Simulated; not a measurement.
**Al5W: one candidate of a structure search**

The task: take a trial cell of Al5W to zero force and stress.

Method: DFT PBE, scalar-relativistic, plane waves, PAW.

## 1. The system as given

It takes space group P-6 (No. 174, hexagonal). Conventional cell: a = 4.375 Å, b = 4.375 Å, c = 5.926 Å, α = 90.00°, β = 90.00°, γ = 120.00°. Al (site symmetry -6) is surrounded by 3 Al at 1.92 Å. Al (site symmetry m) has 1 Al at 1.92 Å in its first shell of neighbours. Al (site symmetry -6) is surrounded by 3 W at 2.53 Å. Around W (site symmetry -6) lie 3 Al at 2.53 Å.

Structure file:

```
CELL_PARAMETERS angstrom
4.37469 0.00000 0.00000
-2.18735 3.78859 0.00000
0.00000 0.00000 5.92586
ATOMIC_POSITIONS crystal
Al 0.66667 0.33333 0.50000
Al 0.22829 0.33457 0.50000
Al 0.66543 0.89373 0.50000
Al 0.10627 0.77171 0.50000
Al 0.66667 0.33333 0.00000
W 0.33333 0.66667 0.00000
```

A structure generator made this guess: random cell by space group and Wyckoff sites (P-6, No. 174). The dimensions are guesses.

## 2. A first look at the guess

Input file input.yaml:

```yaml
crystal:
  lattice:
    - [4.37469116, 0.0, 0.0]
    - [-2.18734558, 3.78859368, 0.0]
    - [0.0, 0.0, 5.92585872]
  atoms:
    - { symbol: Al, position: [0.66666667, 0.33333333, 0.5] }
    - { symbol: Al, position: [0.22829437, 0.33456834, 0.5] }
    - { symbol: Al, position: [0.66543166, 0.89372603, 0.5] }
    - { symbol: Al, position: [0.10627397, 0.77170563, 0.5] }
    - { symbol: Al, position: [0.66666667, 0.33333333, 0.0] }
    - { symbol: W, position: [0.33333333, 0.66666667, 0.0] }
basis:
  ecutwfc: 420
kpoints:
  mp_grid: { grid: [6, 6, 4] }
hamiltonian:
  xc: pbe
scf:
  occupations: { method: gaussian, width: 0.1 }
  lower_state_search: "off"
output:
  forces: true
  stress: true
  eigenvalues: true
```

Started as:

```sh
$ dft run input.yaml --threads 1 --pin off --max-ram 2560MiB --backend cpu --events-out ev --progress --plain --runs-dir out
```

Log, shortened:

```text
Warning: RAYON_NUM_THREADS=1 ignored (pool sized by the plan → 1); use --threads N
[...]
Pseudopotentials: kind: paw
Pseudopotential: Al, paw, valence charge 3, recommended cutoff 420 eV (normal), Al.paw
Pseudopotential: W, paw, valence charge 14, recommended cutoff 420 eV (normal), W.paw
Functional definition: PBE
[...]
Crystal: 6 atoms, lattice volume = 98.215 Å³
Basis set: ecut = 420 eV, 1921 PW (Γ), exchange–correlation on 60×60×80 points (8 copies of the dense FFT grid, shifted against one another)
Bands: 21, of which v1, the nominal top of the filled ones, is band 15 counted from 1 (14 counted from 0)
Symmetry: 6 space group operations
Space group: P-6 (ITA 174), of the structure as read, at distance tolerance 4.6e-5 Å
k-points: 24 of 144 (time reversal used)
[...]
SCF iter   1: F=—  HF=-13056.064710 eV  |F-HF|=—  |Δ(HF+E_count)|=         —  Δρ=8.01e-3  dr2=8.07e-2  ethr=1.77e-3  ⟨swp⟩=7.8  Hψ=3125  notcnv=0
[...]
SCF iter   7: F=-13056.061134 eV  HF=-13056.061134 eV  |F-HF|=3.03e-9  |Δ(HF+E_count)|=   4.44e-8  Δρ=3.73e-6  dr2=1.76e-8  ethr=3.45e-10  ⟨swp⟩=8.8  Hψ=2303  notcnv=0
[...]
SCF converged after 7 iterations
Free energy (F): -13056.061134 eV
[...]
E sigma→0 (E₀):  -13056.043297 eV
Entropy (-TS):   -0.035674 eV (-5.946 meV/atom)
Fermi energy:    9.518751 eV
[...]
--- Forces (eV/Å), atoms counted from 1 ---
  atom   1  Al     0.00000000    -0.00000000     0.00000000
  atom   2  Al    -7.49349099     0.04781310     0.00000000
  atom   3  Al     3.70533813    -6.51346011     0.00000000
  atom   4  Al     3.78815286     6.46564701     0.00000000
  atom   5  Al    -0.00000000     0.00000000     0.00000000
  atom   6  W     -0.00000000    -0.00000000     0.00000000
[...]
--- Stress (GPa, compression-positive) ---
       89.231565       0.000000       0.000000
       -0.000000      89.231565       0.000000
        0.000000       0.000000     -21.792614
  P = ⅓ Tr σ = 52.2235 GPa (522.235 kbar)
--- Band table (eV; the first three rows and the last of 24) ---
  k-point 0: bands = ["-63.9452", "-28.3850", "-28.1049", "-28.1049", "-2.5206", "3.7253", "4.3192", "5.6457", "5.6457", "5.9383", "8.0152", "8.1782", "8.1782", "9.0134", "9.0134", "9.3315", "9.3315", "10.2302", "13.0311", "13.5802", "13.5802"]
[...]
```

It took 5 s on 1 thread of Intel Xeon Platinum 8259CL at 2.50GHz (Skylake/Cascade Lake), shared host; peak memory 0.38 GiB.

The probe gives pressure 52.2 GPa, largest force 7.49 eV/Å, gap on this mesh none (metal). A cheap, loose relaxation comes first.

## 3. Coarse relaxation

input.yaml: that of step 2 with these lines changed.

```diff
@@ -25 +25,6 @@
   eigenvalues: true
+relax:
+  adjacent_minimum: "off"
+  f_tol: 0.04
+  max_steps: 70
+  cell: { stress_tol: 0.4 }
```

Started as:

```sh
$ dft run input.yaml --threads 1 --pin off --max-ram 2560MiB --backend cpu --events-out ev --progress --plain --runs-dir out
```

Log:

```text
Warning: RAYON_NUM_THREADS=1 ignored (pool sized by the plan → 1); use --threads N
Engine: dft, x86_64-unknown-linux-gnu
[... 4 set-up lines as earlier in the session ...]
  parameter kappa = 0.804
  parameter beta = 0.06672455060314922
  exchange = pbe_x(kappa = kappa, mu = beta*pi^2/3)
  correlation = pbe_c(beta = beta)
Crystal: 6 atoms, lattice volume = 98.215 Å³
Basis set: ecut = 420 eV, 1921 PW (Γ), exchange–correlation on 60×60×80 points (8 copies of the dense FFT grid, shifted against one another)
Bands: 21, of which v1, the nominal top of the filled ones, is band 15 counted from 1 (14 counted from 0)
[... 2 set-up lines as earlier in the session ...]
k-points: 24 of 144 (time reversal used)
Non-local potential: Al, projectors of the file, l = 0: 2, l = 1: 2, l = 2: 1
Non-local potential: W, projectors of the file, l = 0: 3, l = 1: 2, l = 2: 2, l = 3: 1
PAW form: soft (Blöchl's): semilocal exchange-correlation on the pseudo side does not see the compensation charge
PAW one-centre angular grid: Al, 110 points (default); XC on 64 Gauss nodes
PAW one-centre angular grid: W, 590 points (default); XC on 64 Gauss nodes
Initial density: superposition of atomic densities (neutral atoms: chi_scale 0, normalization atom), corrected by the library's trained network
Initial wavefunctions: pseudopotential atomic-orbital guess
Functional: x = pbe(κ = 0.804, μ = 0.2195149727645171), c = pbe(β = 0.06672455060314922)
SCF iter   1: F=—  HF=-13056.064710 eV  |F-HF|=—  |Δ(HF+E_count)|=         —  Δρ=8.01e-3  dr2=8.07e-2  ethr=1.77e-3  ⟨swp⟩=7.8  Hψ=3125  notcnv=0
preconditioner: auto → Kerker (q_TF=auto, 2.226 Å⁻¹)  [metal: Δε(μ)=0.039 eV  Ē_g=5.872 eV  σ=0.100 eV  W_gap=0.22  n_scr=22 (ndim 8)  ℏωp=17.2 eV  f_vac=0.000  D(μ)=7.17/eV (n_scr^D=96)]
SCF iter   2: F=—  HF=-13056.061395 eV  |F-HF|=—  |Δ(HF+E_count)|=   3.31e-3  Δρ=3.72e-3  dr2=1.07e-2  ethr=2.78e-4  ⟨swp⟩=1.0  Hψ=696  notcnv=0
SCF iter   3: F=—  HF=-13056.061021 eV  |F-HF|=—  |Δ(HF+E_count)|=   3.74e-4  Δρ=1.37e-3  dr2=1.78e-3  ethr=3.69e-5  ⟨swp⟩=1.0  Hψ=478  notcnv=0
SCF iter   4: F=—  HF=-13056.060976 eV  |F-HF|=—  |Δ(HF+E_count)|=   4.57e-5  Δρ=1.68e-4  dr2=5.18e-5  ethr=6.13e-6  ⟨swp⟩=2.6  Hψ=726  notcnv=0
SCF iter   5: F=—  HF=-13056.061134 eV  |F-HF|=—  |Δ(HF+E_count)|=   1.58e-4  Δρ=4.04e-5  dr2=4.07e-6  ethr=1.79e-7  ⟨swp⟩=2.3  Hψ=724  notcnv=0
SCF iter   6: F=—  HF=-13056.061134 eV  |F-HF|=—  |Δ(HF+E_count)|=   3.63e-7  Δρ=1.25e-5  dr2=2.20e-7  ethr=1.40e-8  ⟨swp⟩=2.0  Hψ=619  notcnv=0
SCF iter   7: F=-13056.061134 eV  HF=-13056.061134 eV  |F-HF|=3.02e-9  |Δ(HF+E_count)|=   4.44e-8  Δρ=3.72e-6  dr2=1.76e-8  ethr=3.45e-10  ⟨swp⟩=8.8  Hψ=2303  notcnv=0
SCF 1 converged in 7 iterations: F = -13056.061134 eV  dr2 = 1.76e-8
relax step   1: F+E_penalty+E_count = -13056.06113425 eV  Δ(F+E_penalty+E_count) = +0.000e0 eV  max|allowed force component| = 7.493e0 eV/Å  Δτ_max = 0.0000 Å  P = +52.224 GPa  Ω = 98.215 Å³  (7 SCF iters, dr2 threshold 1.00e-7 eV, accepted)
Crystal: 6 atoms, lattice volume = 105.592 Å³
Basis set: ecut = 420 eV, 2101 PW (Γ), exchange–correlation on 60×60×80 points (8 copies of the dense FFT grid, shifted against one another)
Initial density: handed on by an earlier stage of this run
Initial wavefunctions: those handed on with the density
SCF iter   1: F=—  HF=-13062.196105 eV  |F-HF|=—  |Δ(HF+E_count)|=         —  Δρ=1.78e-2  dr2=1.21e0  ethr=3.10e-3  ⟨swp⟩=8.6  Hψ=2854  notcnv=0
preconditioner: auto → Kerker (q_TF=auto, 2.200 Å⁻¹)  [metal: Δε(μ)=0.014 eV  Ē_g=5.611 eV  σ=0.100 eV  W_gap=0.08  n_scr=22 (ndim 8)  ℏωp=16.6 eV  f_vac=0.000  D(μ)=6.72/eV (n_scr^D=72)]
SCF iter   2: F=—  HF=-13062.078467 eV  |F-HF|=—  |Δ(HF+E_count)|=   1.18e-1  Δρ=9.10e-3  dr2=2.61e-1  ethr=3.10e-3  ⟨swp⟩=1.0  Hψ=697  notcnv=0
SCF iter   3: F=—  HF=-13062.039229 eV  |F-HF|=—  |Δ(HF+E_count)|=   3.92e-2  Δρ=1.41e-3  dr2=2.64e-3  ethr=9.01e-4  ⟨swp⟩=1.8  Hψ=522  notcnv=0  defer=14
SCF iter   4: F=—  HF=-13062.038951 eV  |F-HF|=—  |Δ(HF+E_count)|=   2.78e-4  Δρ=2.80e-4  dr2=1.09e-4  ethr=9.09e-6  ⟨swp⟩=2.1  Hψ=694  notcnv=0  defer=14
SCF iter   5: F=—  HF=-13062.039428 eV  |F-HF|=—  |Δ(HF+E_count)|=   4.77e-4  Δρ=9.20e-5  dr2=1.55e-5  ethr=3.78e-7  ⟨swp⟩=2.4  Hψ=741  notcnv=0  defer=24
SCF iter   6: F=—  HF=-13062.039431 eV  |F-HF|=—  |Δ(HF+E_count)|=   2.97e-6  Δρ=2.46e-5  dr2=1.40e-6  ethr=5.34e-8  ⟨swp⟩=2.6  Hψ=715  notcnv=0  defer=24
SCF iter   7: F=-13062.039431 eV  HF=-13062.039431 eV  |F-HF|=1.57e-8  |Δ(HF+E_count)|=   2.34e-7  Δρ=7.28e-6  dr2=1.31e-7  ethr=2.07e-9  ⟨swp⟩=9.2  Hψ=2316  notcnv=0
SCF 2 converged in 7 iterations: F = -13062.039431 eV  dr2 = 1.31e-7
relax step   2: F+E_penalty+E_count = -13062.03943075 eV  Δ(F+E_penalty+E_count) = -5.978e0 eV  max|allowed force component| = 3.607e0 eV/Å  Δτ_max = 0.0926 Å  P = +27.453 GPa  Ω = 105.592 Å³  energy of the carried Pulay correction = -2.777e-3 eV  (7 SCF iters, dr2 threshold 6.00e-7 eV, accepted)
Crystal: 6 atoms, lattice volume = 109.339 Å³
Basis set: ecut = 420 eV, 2071 PW (Γ), exchange–correlation on 60×60×80 points (8 copies of the dense FFT grid, shifted against one another)
iter 1 solved again at ethr=2.02e-3 eV; its pass at ethr=3.10e-3 eV (dr2=5.86e-1 eV) is discarded
SCF iter   1: F=—  HF=-13065.469796 eV  |F-HF|=—  |Δ(HF+E_count)|=         —  Δρ=1.39e-2  dr2=5.99e-1  ethr=2.02e-3  ⟨swp⟩=1.0  Hψ=3702  notcnv=0
preconditioner: auto → Kerker (q_TF=auto, 2.187 Å⁻¹)  [metal: Δε(μ)=0.034 eV  Ē_g=5.517 eV  σ=0.100 eV  W_gap=0.19  n_scr=20 (ndim 8)  ℏωp=16.3 eV  f_vac=0.000  D(μ)=5.95/eV (n_scr^D=58)]
SCF iter   2: F=—  HF=-13065.395535 eV  |F-HF|=—  |Δ(HF+E_count)|=   7.43e-2  Δρ=7.27e-3  dr2=1.47e-1  ethr=2.02e-3  ⟨swp⟩=1.0  Hψ=504  notcnv=0
SCF iter   3: F=—  HF=-13065.368836 eV  |F-HF|=—  |Δ(HF+E_count)|=   2.67e-2  Δρ=9.46e-4  dr2=1.15e-3  ethr=5.07e-4  ⟨swp⟩=1.2  Hψ=526  notcnv=0
SCF iter   4: F=—  HF=-13065.368840 eV  |F-HF|=—  |Δ(HF+E_count)|=   4.33e-6  Δρ=1.58e-4  dr2=4.05e-5  ethr=3.97e-6  ⟨swp⟩=2.1  Hψ=823  notcnv=0
SCF iter   5: F=—  HF=-13065.368920 eV  |F-HF|=—  |Δ(HF+E_count)|=   7.94e-5  Δρ=4.29e-5  dr2=4.05e-6  ethr=1.40e-7  ⟨swp⟩=2.5  Hψ=719  notcnv=0
SCF iter   6: F=-13065.368920 eV  HF=-13065.368920 eV  |F-HF|=1.80e-8  |Δ(HF+E_count)|=   5.34e-7  Δρ=1.44e-5  dr2=3.93e-7  ethr=2.07e-9  ⟨swp⟩=7.8  Hψ=2359  notcnv=0
SCF 3 converged in 6 iterations: F = -13065.368920 eV  dr2 = 3.93e-7
relax step   3: F+E_penalty+E_count = -13065.36892013 eV  Δ(F+E_penalty+E_count) = -3.329e0 eV  max|allowed force component| = 1.530e0 eV/Å  Δτ_max = 0.0740 Å  P = +13.202 GPa  Ω = 109.339 Å³  energy of the carried Pulay correction = -4.113e-3 eV  (6 SCF iters, dr2 threshold 6.00e-7 eV, accepted)
[... from here on, the SCF cycles and remarks between the steps are left out ...]
relax step   4: F+E_penalty+E_count = -13066.81799894 eV  Δ(F+E_penalty+E_count) = -1.449e0 eV  max|allowed force component| = 6.262e-1 eV/Å  Δτ_max = 0.0476 Å  P = +7.076 GPa  Ω = 110.347 Å³  energy of the carried Pulay correction = -4.464e-3 eV  (6 SCF iters, dr2 threshold 6.00e-7 eV, accepted)
relax step   5: F+E_penalty+E_count = -13067.57718927 eV  Δ(F+E_penalty+E_count) = -7.592e-1 eV  max|allowed force component| = 1.738e-1 eV/Å  Δτ_max = 0.0325 Å  P = +1.293 GPa  Ω = 114.258 Å³  energy of the carried Pulay correction = -5.795e-3 eV  (7 SCF iters, dr2 threshold 6.00e-7 eV, accepted)
relax step   6: F+E_penalty+E_count = -13067.66460267 eV  Δ(F+E_penalty+E_count) = -8.741e-2 eV  max|allowed force component| = 9.792e-2 eV/Å  Δτ_max = 0.0208 Å  P = +0.517 GPa  Ω = 115.100 Å³  energy of the carried Pulay correction = -6.075e-3 eV  (6 SCF iters, dr2 threshold 6.00e-7 eV, accepted)
relax step   7: F+E_penalty+E_count = -13067.66480300 eV  Δ(F+E_penalty+E_count) = -2.003e-4 eV  max|allowed force component| = 7.421e-2 eV/Å  Δτ_max = 0.0060 Å  P = -0.452 GPa  Ω = 116.270 Å³  energy of the carried Pulay correction = -6.461e-3 eV  (6 SCF iters, dr2 threshold 6.00e-7 eV, accepted)
relax step   8: F+E_penalty+E_count = -13067.66613854 eV  Δ(F+E_penalty+E_count) = -1.336e-3 eV  max|allowed force component| = 1.255e-3 eV/Å  Δτ_max = 0.0026 Å  P = -0.003 GPa  Ω = 115.711 Å³  energy of the carried Pulay correction = -6.277e-3 eV  (6 SCF iters, dr2 threshold 5.16e-7 eV, accepted)
relax step   9: F+E_penalty+E_count = -13067.78182577 eV  Δ(F+E_penalty+E_count) = -1.157e-1 eV  max|allowed force component| = 7.339e-3 eV/Å  Δτ_max = 0.0000 Å  P = +0.856 GPa  Ω = 115.711 Å³  stress off target by 1.25e0 GPa  SCF on the basis re-selected at this cell (its energy is not comparable with the rows above)  (7 SCF iters)
relax step  10: F+E_penalty+E_count = -13067.78805853 eV  Δ(F+E_penalty+E_count) = -6.233e-3 eV  max|allowed force component| = 1.415e-2 eV/Å  Δτ_max = 0.0014 Å  P = +0.042 GPa  Ω = 117.007 Å³  energy of the carried Pulay correction = -3.802e-4 eV  (6 SCF iters, dr2 threshold 6.00e-7 eV, accepted)
iter 1 solved again at ethr=2.62e-6 eV; its pass at ethr=3.10e-3 eV (dr2=7.60e-4 eV) is discarded
SCF iter   1: F=—  HF=-13067.788642 eV  |F-HF|=—  |Δ(HF+E_count)|=         —  Δρ=3.75e-5  dr2=9.29e-8  ethr=2.62e-6  ⟨swp⟩=2.5  Hψ=3965  notcnv=0
eigensolver tolerance schedule: the retry pair's looser diagonalisation over-reported the residual by 8183.99 of it (diagonalisation noise at an unbounded share of the residual, at the tolerance the schedule requests for it); recorded, not acted on — ethr = c·dr2/N_el stays at c = 1.0e-1
preconditioner: auto → Kerker (q_TF=auto, 2.162 Å⁻¹)  [metal: Δε(μ)=0.063 eV  Ē_g=5.328 eV  σ=0.100 eV  W_gap=0.34  n_scr=20 (ndim 8)  ℏωp=15.7 eV  f_vac=0.000  D(μ)=6.26/eV (n_scr^D=70)]
SCF iter   2: F=—  HF=-13067.788468 eV  |F-HF|=—  |Δ(HF+E_count)|=   1.74e-4  Δρ=1.91e-5  dr2=4.08e-8  ethr=3.20e-10  ⟨swp⟩=3.4  Hψ=1104  notcnv=0
SCF iter   3: F=—  HF=-13067.788471 eV  |F-HF|=—  |Δ(HF+E_count)|=   3.20e-6  Δρ=5.17e-6  dr2=8.25e-9  ethr=1.41e-10  ⟨swp⟩=2.2  Hψ=667  notcnv=0
iter 4 did not close the SCF: its close was put off for the readings that it lacked (scf_convergence_deferred on its scf_iter line)
SCF iter   4: F=-13067.788471 eV  HF=-13067.788471 eV  |F-HF|=2.38e-9  |Δ(HF+E_count)|=   2.25e-7  Δρ=8.33e-7  dr2=1.90e-9  ethr=2.85e-11  ⟨swp⟩=2.1  Hψ=674  notcnv=0
iter 5 did not close the SCF: its close was put off for the readings that it lacked (scf_convergence_deferred on its scf_iter line)
SCF iter   5: F=-13067.788471 eV  HF=-13067.788471 eV  |F-HF|=9.09e-12  |Δ(HF+E_count)|=   2.84e-9  Δρ=2.33e-7  dr2=1.66e-10  ethr=6.54e-12  ⟨swp⟩=2.0  Hψ=719  notcnv=0
SCF iter   6: F=-13067.788471 eV  HF=-13067.788471 eV  |F-HF|=7.28e-12  |Δ(HF+E_count)|=  5.09e-11  Δρ=1.02e-7  dr2=2.38e-11  ethr=1.00e-12  ⟨swp⟩=2.5  Hψ=1615  notcnv=0
SCF 11 converged in 6 iterations: F = -13067.788471 eV  dr2 = 2.38e-11
relax step  11: F+E_penalty+E_count = -13067.78847133 eV  Δ(F+E_penalty+E_count) = -4.128e-4 eV  max|allowed force component| = 1.416e-2 eV/Å  Δτ_max = 0.0000 Å  P = +0.042 GPa  Ω = 117.007 Å³  stress off target by 1.06e-1 GPa  SCF on the basis re-selected at this cell (its energy is not comparable with the rows above)  (6 SCF iters)
basis re-selected at this cell: Δ(F+E_penalty+E_count) = -4.128e-4 eV, ΔP = +0.001 GPa vs the last step (what re-selecting the basis moved, of the pressure what is left beyond the Pulay correction that the steps carried, after the strain that the cell walked since its last selection, with what the two solves' SCF thresholds leave and, on support functions, any second-order correction that the steps lacked; it is no measure of the basis error at this ecutwfc). This SCF's stress stands 1.06e-1 GPa from its target on what of the cell is left free (relax.cell.stress_tol is 4.00e-1 GPa) and its largest allowed force component is 1.42e-2 eV/Å (relax.f_tol is 4.00e-2 eV/Å): within both
SCF converged after 6 iterations
Free energy (F): -13067.788471 eV
Harris-Foulkes:  -13067.788471 eV  (|F-HF|=7.28e-12)
Internal energy: -13067.757159 eV  (E = F + TS)
E sigma→0 (E₀):  -13067.772815 eV
Entropy (-TS):   -0.031313 eV (-5.219 meV/atom)
Fermi energy:    7.594512 eV
--- Per-component energies (eV) ---
  E_band       = -223.129510
  E_kinetic    = 557.045217
  E_local      = -1496.415523  (includes V_loc(G=0)·N_el)
  E_nonlocal   = 57.769684
  E_hartree    = 589.792761
  E_xc         = -460.427612
  E_vxc        = -376.554611  (∫ρ·V_xc dr)
  E_paw        = -10900.455278  (= ΣΔE_a)
  E_vpaw       = -144.559894  (= ΣTr[D̂ρ^β])
  E_aug_tail   = -0.000071  (compensation charges beyond the density's cutoff)
  E_ewald      = -1415.066337
  E_smearing   = -0.031313  (= −TS)
  E_closure    = 0.000000  (closes the sum)
  Σ components = -13067.788471   (vs F -13067.788471, Δ=0.00e0)
--- Forces (eV/Å), atoms counted from 1 ---
  atom   1  Al    -0.00000000    -0.00000000    -0.00000000
  atom   2  Al     0.00074133    -0.01416493     0.00000000
  atom   3  Al     0.01189652     0.00772448    -0.00000000
  atom   4  Al    -0.01263785     0.00644045    -0.00000000
  atom   5  Al    -0.00000000     0.00000000     0.00000000
  atom   6  W      0.00000000     0.00000000     0.00000000
  max |Σ_I F_I| component: 3.70e-17 eV/Å
--- Stress (GPa, compression-positive) ---
        0.105971      -0.000000      -0.000000
        0.000000       0.105971      -0.000000
       -0.000000      -0.000000      -0.085611
  P = ⅓ Tr σ = 0.0421 GPa (0.421 kbar)
--- Band table (eV; the first three rows and the last of 24) ---
  k-point 0: bands = ["-65.8963", "-30.1440", "-30.1440", "-30.0521", "-2.3816", "2.8574", "3.9097", "3.9097", "4.3729", "4.4663", "5.4639", "5.4639", "5.7742", "6.7497", "6.7497", "8.0756", "8.0756", "9.5520", "10.2472", "11.6608", "11.6608"]
  k-point 1: bands = ["-65.8963", "-30.1439", "-30.1439", "-30.0530", "-2.0581", "2.0487", "3.6731", "4.0493", "4.0493", "4.9644", "5.1580", "5.1580", "7.1693", "7.1693", "7.4710", "7.6884", "7.6884", "8.0424", "10.0156", "11.2251", "11.2251"]
  k-point 2: bands = ["-65.8963", "-30.1439", "-30.1439", "-30.0540", "-1.5844", "0.9263", "4.1190", "4.1190", "4.6515", "5.1938", "5.3406", "5.3406", "5.9265", "6.2077", "6.2077", "8.2394", "8.8490", "8.8490", "10.1924", "10.1924", "11.2564"]
  k-point 23: bands = ["-65.8963", "-30.1441", "-30.1441", "-30.0540", "0.1545", "0.7343", "0.9695", "2.0934", "3.5898", "5.2667", "6.0880", "6.7259", "6.7959", "7.0938", "7.3639", "7.9236", "9.0180", "9.8437", "11.4091", "11.7894", "12.5711"]
--- Relaxed structure (9 steps of the walk, 9 accepted, 2 SCFs on fresh bases) ---
  F+E_penalty+E_count = -13067.78847133 eV   max|allowed force component| = 1.416e-2 eV/Å   (the final SCF, on the basis selected at the relaxed cell)
  cell:  # Å, volume = 117.0069 Å³
    - [5.306484486491334, 5.781716098244782e-17, -5.7827088586174175e-34]
    - [-2.653242243245667, 4.5955503700895175, 2.6277769148743928e-34]
    - [-7.833127974967932e-34, -4.1226989341936546e-35, 4.798073832108706]
  atoms:
    - { symbol: Al, position: [0.6666666666666667, 0.3333333333333333, 0.49999999999999994] }
    - { symbol: Al, position: [0.1682467975202706, 0.33654470061131825, 0.49999999999999994] }
    - { symbol: Al, position: [0.6634552993886816, 0.8317020969089521, 0.49999999999999994] }
    - { symbol: Al, position: [0.16829790309104775, 0.8317532024797291, 0.49999999999999994] }
    - { symbol: Al, position: [0.6666666666666667, 0.3333333333333333, -1.0691058840368783e-50] }
    - { symbol: W, position: [0.33333333333333326, 0.6666666666666665, -1.3363823550460978e-51] }
```

It took 61 s on 1 thread of Intel Xeon Platinum 8259CL at 2.50GHz (Skylake/Cascade Lake), shared host; peak memory 0.42 GiB.

Relaxation path:

| step | energy from step 1 (eV/cell) | largest force component (eV/Å) | pressure (GPa) | volume (Å³) |
| --- | --- | --- | --- | --- |
| 1 | 0.0000 | 7.4935 | 52.22 | 98.21 |
| 2 | -5.9783 | 3.6069 | 27.45 | 105.59 |
| 3 | -9.3078 | 1.5301 | 13.20 | 109.34 |
| 4 | -10.7569 | 0.6262 | 7.08 | 110.35 |
| 5 | -11.5161 | 0.1738 | 1.29 | 114.26 |
| 6 | -11.6035 | 0.0979 | 0.52 | 115.10 |
| 7 | -11.6037 | 0.0742 | -0.45 | 116.27 |
| 8 | -11.6050 | 0.0013 | 0.00 | 115.71 |
| 9 | -11.7207 | 0.0073 | 0.86 | 115.71 |
| 10 | -11.7269 | 0.0141 | 0.04 | 117.01 |
| 11 | -11.7273 | 0.0142 | 0.04 | 117.01 |

Step 1 is the start. Steps 9, 11 each repeat the geometry before them on a plane-wave basis chosen anew, so the energy can jump there without any move.

|  | before | after | change |
| --- | --- | --- | --- |
| a (Å) | 4.375 | 5.306 | +21.3 % |
| b (Å) | 4.375 | 5.306 | +21.3 % |
| c (Å) | 5.926 | 4.798 | -19.0 % |
| volume (Å³/atom) | 16.37 | 19.50 | +19.1 % |
| shortest distance (Å) | 1.920 | 2.399 | +24.9 % |
| space group (0.01 Å) | P-6 | P-6m2 | changed |

(Part 1 of 2 ends here.)
